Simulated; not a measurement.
Below is a relaxed structure of HfZr3Se8. The cell was found from a structure generator's guess, not taken from experiment.

Level of theory: DFT PBE, scalar-relativistic, plane waves, PAW. Cutoff 420 eV, Γ-centred mesh, Gaussian smearing, no spin polarisation.

```xyz
12
Lattice="6.9269 -3.7921 0.0000 6.9269 3.7921 0.0000 -0.0005 0.0000 6.5674" Properties=species:S:1:pos:R:3 pbc="T T T"
Zr    6.9269    1.8972    0.0000
Zr    6.9269   -1.8972    0.0000
Zr    6.9266    0.0000    3.2837
Hf   -0.0003    0.0000    3.2837
Se    8.5113    0.0000    1.0927
Se    8.5070    1.9084    4.3713
Se    1.5802    0.0000    1.1106
Se    8.5070   -1.9084    4.3713
Se   12.2730    0.0000    5.4568
Se    5.3462   -1.9084    2.1961
Se    5.3419    0.0000    5.4748
Se    5.3462    1.9084    2.1961
```

Formation energies are uncorrected and refer to the elements' standard structures at the same level.

(1) What space group does it have?

(2) How far does it lie from the elements in energy?

(3) Is it a metal?

Answers

(1) C2/m (No. 12), with Zr and Hf ordered on cadmium iodide sites. Conventional cell: a = 13.854 Å, b = 7.584 Å, c = 6.567 Å, β = 90.0°. Zr on a site of symmetry 2 is surrounded by 6 Se at 2.70–2.71 Å, 4 Zr at 3.79 Å and 2 Hf at 3.79 Å; around Zr on a site of symmetry 2/m lie 6 Se at 2.70–2.71 Å, 2 Hf at 3.79 Å and 4 Zr at 3.79 Å; Hf has 6 Se at 2.69 Å and 6 Zr at 3.79 Å; Se on a site of symmetry m is surrounded by 3 Zr at 2.70 Å; 2 more sites not described.

(2) −1.355 eV/atom. Whether it is stable depends on the other phases of the system, which aren't compared here.

(3) No, the gap on the 6×6×6 mesh is 0.42 eV.

The last run used a 6×6×6 mesh for its 12-atom cell and Gaussian smearing of 0.02 eV. Weakly bound directions are ill-defined at this level, which has no dispersion term. These runs have no spin–orbit coupling, which can matter for Hf. Kohn–Sham gaps at this level usually fall short of measured ones. The reference form of Se is held partly by dispersion forces, which this level lacks. A later test with randomly moved atoms ended 2 meV/atom lower on a coarse mesh, in C2 at a loose tolerance, which is no clear verdict on its stability.

Wall times with 12 atoms in the input, where recorded: PBE single point, 12 s; PBE cell relaxation, 75 s. They ran on 4 threads of Intel Xeon Platinum 8488C (Sapphire Rapids). Launch command: `dft run input.yaml --threads 4 --pin off --max-ram 8192MiB --backend cpu --events-out ev --progress --plain --runs-dir out`. Each time covers all that its run computed. The hosts were shared, and the program was a development build.
